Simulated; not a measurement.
## Two states of MnSb

```
CELL_PARAMETERS angstrom
2.79484 2.79484 0.00000
-2.79484 2.79484 0.00000
0.00000 0.00000 5.58968
ATOMIC_POSITIONS crystal
Mn 0.00000 0.00000 0.00000
Mn 0.50000 0.50000 0.50000
Sb 0.00000 0.00000 0.50000
Sb 0.50000 0.50000 0.00000
```

Single point with PBE. Cutoff 420 eV, PAW datasets, 6×6×4 Γ-centred k mesh, fermi-dirac filling (width 0.1 eV).

State A: Mn1 up, Mn2 up (collinear spin). State B: Mn1 up, Mn2 down (collinear spin).

**Question.** Compare the two self-consistent states.

**Answer.** State A is lower by 28.9 meV an atom at zero smearing; in free energy at this smearing B lies +27.0 meV an atom from A.

| state | free energy (meV/atom) | largest moment in a small sphere (μB) | net moment (μB/cell) | gap on mesh (eV) | pressure (GPa) | largest force (eV/Å) |
| --- | --- | --- | --- | --- | --- | --- |
| A | 0.0 | 3.78 | 7.61 | metal | -0.6 | 0.00 |
| B | 27.0 | 3.67 | 0.00 | metal | -1.0 | 0.00 |

Origin: a known structure type with other elements, at an estimated volume, so it need not be a known compound.

Time and hardware: of two timed runs behind this (inputs of 4 atoms), the shorter took 50 s of wall time and the longer 53 s, on one thread (processor not recorded). The program was a development build.
